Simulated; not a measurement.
The calculation used DFT PBE, scalar-relativistic, plane waves, PAW. Settings: cutoff 420 eV, Γ-centred meshes spaced at most about 0.3 Å⁻¹, and about 0.25 Å⁻¹ or finer for metals (2π included), Gaussian smearing. No spin polarisation.

Temperature and zero-point effects are left out.

Problem. Order these relaxed structures of As3Se by energy, lowest first, with the energy over the lowest of them.
A.

```
CELL_PARAMETERS angstrom
3.79954 0.00000 0.00000
0.00000 5.54996 0.00000
0.00000 0.00000 4.15193
ATOMIC_POSITIONS crystal
As 0.50000 0.50000 0.62309
As 0.00000 0.50000 0.22144
As 0.50000 0.00000 0.66955
Se 0.00000 0.00000 0.16592
```

B.

```
CELL_PARAMETERS angstrom
7.40204 0.00000 0.00000
-3.70102 6.41036 0.00000
0.00000 0.00000 4.25602
ATOMIC_POSITIONS crystal
As 0.15471 0.30943 0.17516
As 0.15471 0.84529 0.17516
As 0.69057 0.84529 0.17516
As 0.84529 0.15471 0.82484
As 0.84529 0.69057 0.82484
As 0.30943 0.15471 0.82484
Se 0.33333 0.66667 0.86255
Se 0.66667 0.33333 0.13745
```

Solution. B (0 meV/atom), A (15 meV/atom). Forms: B P-3m1; A Pmm2. Counting As atoms around Se (those within 1.25 times the shortest such distance or 1.15 times the sum of covalent radii): B has Se 3; A has Se 6. B holds As–As units of three or more atoms (shortest 2.48 Å); A holds As–As chains (shortest 2.53 Å). Both come from invented guesses. The lowest form computed isn't among them: it has space group P2_1/m (No. 11), 23.3 Å³/atom and lies 38 meV/atom below the best shown. Even the lowest of the cells shown lies +0.08 eV/atom against the elements.

For metals, differences of a few meV/atom aren't resolved. No dispersion correction is applied, so the spacing and binding between layers, chains or molecules are poorly described (P-3m1), and this can change margins and order among such cells. In Pmm2 an odd number of electrons in the primitive cell allows no gap without spin; a larger cell or a magnetic state could open one. Cells relaxed within their symmetry can be saddle points. Some types were kept out of the candidates beforehand, so the set may lack a known form.
